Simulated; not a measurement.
## Ionic part of the dielectric constant of Si3GeO8, mode by mode

Level of theory: DFT PBE, scalar-relativistic, plane waves, PAW. Settings: 420 eV plane-wave cutoff, Γ-centred 6×6×4 mesh, fixed occupations. No spin polarisation. Phonons by linear response, acoustic sum rule imposed.

Space group P-4 (No. 81), tetragonal, a = 5.012 Å, c = 7.475 Å. Si on a site of symmetry -4 is surrounded by 4 O at 1.63 Å; around Si on a site of symmetry 2 lie 4 O at 1.63 Å; Ge has 4 O at 1.75 Å; O on its first site has 2 Si at 1.63 Å; O on its second site is surrounded by 1 Si at 1.63 Å and 1 Ge at 1.75 Å.

The cell was found from a structure generator's guess, not taken from experiment. Modes under 40 cm⁻¹ are poorly fixed.

The primitive cell has V = 187.75 Å³ and ε∞,zz = 2.380. Each polar mode adds Δε = (4.92064×10⁷/V)·S/ν² along z, with S its oscillator strength in e²/amu, ν in cm⁻¹ and V in Å³.

Q: From these modes, find each Δε and ε0,zz.
```tsv
ν (cm⁻¹)	S_zz (e²/amu)
235.81	0.03086
325.56	0.2005
387.84	0.3156
409.48	0.09776
513.75	0.09369
682.56	0.00285
961.14	2.177
1081.28	0.3888
```

A:
```csv
ν (cm⁻¹),Δε
235.81,0.15
325.56,0.50
387.84,0.55
409.48,0.15
513.75,0.09
682.56,0.00
961.14,0.62
1081.28,0.09
```

The sum is 2.15, so ε0,zz = 4.53; the run's tensor has 4.52.

Q: Where do the longitudinal modes lie for a wave vector along z?

A: At 238.94, 338.72, 402.64, 439.35, 524.84, 682.73, 1043.69, 1144.03 cm⁻¹. The Lyddane–Sachs–Teller product Π(ν_LO/ν_TO)² = 1.90 agrees with ε0/ε∞ = 1.90.

Timing: the PBE phonon run behind this took 14 min of wall time on one thread of AMD EPYC 9R45 (Zen 5), with a peak memory of 2.4 GiB. Launch command: `dft run input.yaml --threads 1 --pin off --max-ram 2560MiB --backend cpu --events-out ev --progress --plain --runs-dir out`. The host was shared, so the time is rough. The program was a development build.
